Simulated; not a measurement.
Structure: a MoTe₂ bilayer, stacking A'B, at its r2SCAN+rVV10 minimum. The sheet's in-plane cell has a = 3.543 Å, b = 3.543 Å (γ = 120.0°), and its outermost atoms lie 10.85 Å apart along the normal. Around Mo lie 6 Te at 2.72 Å; around Te lie 3 Mo at 2.72 Å.

```cif
data_structure
_symmetry_space_group_name_H-M 'P 1'
_symmetry_Int_Tables_number 1
_cell_length_a 3.5427
_cell_length_b 3.5427
_cell_length_c 45.5344
_cell_angle_alpha 90.000
_cell_angle_beta 90.000
_cell_angle_gamma 120.000
_cell_volume 494.93
loop_
_atom_site_label
_atom_site_type_symbol
_atom_site_fract_x
_atom_site_fract_y
_atom_site_fract_z
_atom_site_occupancy
Mo1 Mo 0.33333 0.66667 0.22767 1
Te1 Te 0.66667 0.33333 0.26705 1
Te2 Te 0.66667 0.33333 0.18828 1
Mo2 Mo 0.33333 0.66667 0.38725 1
Te3 Te 0.00000 0.00000 0.42664 1
Te4 Te 0.00000 0.00000 0.34787 1
```
Two periodic directions, a and b.

The questions ask for values computed with a plane-wave code on this geometry. Non-magnetic throughout. Whether this structure exists isn't addressed.

(1) What gap does r2SCAN give, and where are the band edges?

(2) How does the gap change from r2SCAN to LDA (12×12×1)?

(3) How does the gap change from r2SCAN to PBE (12×12×1)?

(4) Estimate the gap with PBE+SOC on 12×12×1.

(5) How do the levels compare, in gap and in cost?

Results:

(1) The r2SCAN gap is indirect, 1.148 eV (M–K (0.98 of the way from M) to K), below the direct gap of 1.148 eV at K. Least and direct gap differ so little that the kind isn't settled.

(2) With LDA the valence top lies at M–K (0.98 of the way from M) and the conduction bottom at K, 1.066 eV higher; the smallest vertical gap, at K, is 1.067 eV. Least and direct gap differ so little that the kind isn't settled. The gap differs by -0.08 eV from r2SCAN's.

(3) The PBE gap is direct at K: 1.07 eV. The gap differs by -0.08 eV from r2SCAN's.

(4) PBE+SOC gives a direct gap of 0.94 eV at K. Spin-orbit coupling itself accounts for -0.13 eV. The gap differs by -0.21 eV from r2SCAN's.

(5) r2SCAN covers 18 % of the step from PBE to HSE06, while HSE06 needs about 50 times r2SCAN's cost (on a coarser mesh). Spin-orbit coupling moves the least or the direct gap by up to 0.13 eV, so it has to be included where a tenth of an eV counts. Direct and least gap lie within 0.04 eV at some levels, so the kind of gap isn't settled.

Only the levels marked +SOC include spin-orbit coupling.

Where an edge lies off the special points, it is a point of the mesh or the k point where a search put PBE's edge or least direct gap, reused for the other functionals, whose own edges may lie a little apart.

The meshes of the hybrids are coarse, so their gaps aren't converged to the digits shown.

Set aside, since their points miss a band edge that the other levels read or their mesh is too coarse: LC-ωPBE.

Timing: 8 timed runs behind this (inputs of 6 atoms) took 4.3 s to 8 min of wall time each (median 23 s), on 4 threads of AMD EPYC 9R45 (Zen 5). Among them: LDA single point, 4.3 s; PBE band structure, 5 s; r2SCAN single point, 8.8 s; r2SCAN+rVV10 relaxation, 81 s; HSE06 single point, 7.5 min. Launch command: `dft run input.yaml --threads 4 --pin off --max-ram 5529MiB --backend cpu --events-out ev --progress --plain --runs-dir out`. This isn't a like-for-like benchmark. The hosts were shared with other jobs. The program was a development build.
